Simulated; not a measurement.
**KEuS2 in the NaFeO2-type structure**

Level of theory: DFT, PBE+U (U_eff = 6 eV on Eu 4f), scalar-relativistic, collinear spin; plane waves to 420 eV with PAW datasets, 6×6×6 k-mesh, Gaussian smearing of 0.05 eV. The datasets are the program's generated set soft_2.

```yaml
crystal:
  lattice:
    - [2.10124, 1.21315, 7.26343]
    - [-2.10124, 1.21315, 7.26343]
    - [0.00000, -2.42630, 7.26343]
  atoms:
    - { symbol: K, position: [0.50000, 0.50000, 0.50000] }
    - { symbol: Eu, position: [0.00000, 0.00000, 0.00000] }
    - { symbol: S, position: [0.26590, 0.26590, 0.26590] }
    - { symbol: S, position: [0.73410, 0.73410, 0.73410] }
```

The start was a prototype's sites filled with these elements; the Crystallography Open Database holds the compound in this structure.

Starting moments: Eu 6.9 μB on each such atom, all parallel.

The open shells were started in several ways at this geometry:
- carried from the relaxation
- from atoms, symmetry kept, no search for lower states
- from atoms, default search
- from atoms, wider search

**Question.** Do they end in different states?

**Answer.** No. All 4 end within 0.5 meV/atom, with a gap of zero (metallic), spin moments Eu 6.26; S -0.15 μB and occupations Eu2 up: 0.32 1.00 1.00 1.00 1.00 1.00 1.00; Eu2 down: 0.00 0.00 0.00 0.00 0.01 0.01 0.01.

No spin–orbit coupling, a notable omission for heavy elements. Site moments are of spin, integrated over atomic spheres. For an f⁶ shell, the formal count of Eu here, Hund's rules give L = S = 3 and J = 0, a non-magnetic ion. Spin-polarised DFT, with or without U, favours a large spin moment instead, a known failure, so moments and magnetic energies here aren't predictions. The k-mesh is coarse, so small energy differences aren't converged.

Timing: 5 of the runs behind this (inputs of 4 atoms) took 4.5 to 95 s of wall time each (median 38 s), on 2 threads of Intel Xeon 6975P-C (Granite Rapids). Launch command: `dft run input.yaml --threads 2 --pin off --max-ram 2662MiB --backend cpu --events-out ev --progress --plain --runs-dir out`. The hosts were shared, and the program was a development build.
